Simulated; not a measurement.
Computed with DFT PBE, scalar-relativistic, plane waves, PAW. All cells share a 420 eV cutoff and Γ-centred k meshes spaced at most about 0.3 Å⁻¹ (about 0.25 or finer for metals, 2π included). No spin polarisation.

Each guess is relaxed in cell and atoms at zero pressure, on a coarse mesh first where it starts far from rest and then on a converged one. The steps can't lower the symmetry of the start, but it can rise. Energies are static (0 K, no zero-point motion).

Two unrelaxed guesses for LuHf2O2:

A.

```
Lu Hf O
1.0
     2.60122   -3.37951    0.00000
     2.60122    3.37951    0.00000
     0.00000    0.00000    4.40083
Lu Hf O
1 2 2
Direct
  0.50000 0.50000 0.00000
  0.75650 0.24350 0.50000
  0.24350 0.75650 0.50000
  0.68851 0.68851 0.50000
  0.31149 0.31149 0.50000
```

B.

```
Lu Hf O
1.0
     4.20532    0.00000    0.00000
    -2.10266    3.64191    0.00000
     0.00000    0.00000    6.76098
Lu Hf O
1 2 2
Direct
  0.00000 0.00000 0.00000
  0.66667 0.33333 0.76134
  0.33333 0.66667 0.23866
  0.66667 0.33333 0.37044
  0.33333 0.66667 0.62956
```

Question: Do they relax into the same structure? If not, which is lower?

Answer: No. A ends lower, by 79 meV/atom. A: Cmmm at 15.5 Å³/atom → Cmmm at 18.4 Å³/atom; B: P-3m1 at 20.7 Å³/atom → P-3m1 at 18.0 Å³/atom. Counting O atoms around Hf and Lu (those within 1.25 times the shortest such distance or 1.15 times the sum of covalent radii; a plus sign parts nearer from farther groups; the shortest distance is added where it is long for a bond), the end of A has Lu 4, Hf 2 and the end of B has Lu 6 from 4.1 Å, Hf 3+1. End of A. Conventional cell: a = 5.524 Å, b = 10.314 Å, c = 3.222 Å. Lu has 4 O at 2.21 Å, 2 Lu at 3.22 Å, 8 Hf at 3.61 Å and 4 Hf at 3.84 Å; Hf has 2 O at 2.08 Å, 5 Hf at 3.22–3.35 Å, 4 Lu at 3.61 Å, 6 O at 3.80–3.84 Å and 2 Lu at 3.84 Å; O is surrounded by 2 Hf at 2.08 Å, 2 Lu at 2.21 Å and 1 O at 2.49 Å. End of B. Conventional cell: a = 3.418 Å, c = 8.895 Å. Lu has 6 Lu at 3.42 Å and 6 Hf at 3.45 Å; around Hf lie 3 O at 2.11 Å, 1 O at 2.48 Å, 6 Hf at 3.42 Å and 3 Lu at 3.45 Å; O has 3 Hf at 2.11 Å, 1 Hf at 2.48 Å and 3 O at 2.62 Å.

Ends held by symmetry can be saddle points. These runs have no spin–orbit coupling, which can matter for Hf. In Cmmm, P-3m1 an odd number of electrons in the primitive cell allows no gap without spin; a larger cell or a magnetic state could open one. A magnetic state wasn't ruled out in cells without spin, among them Cmmm, P-3m1.
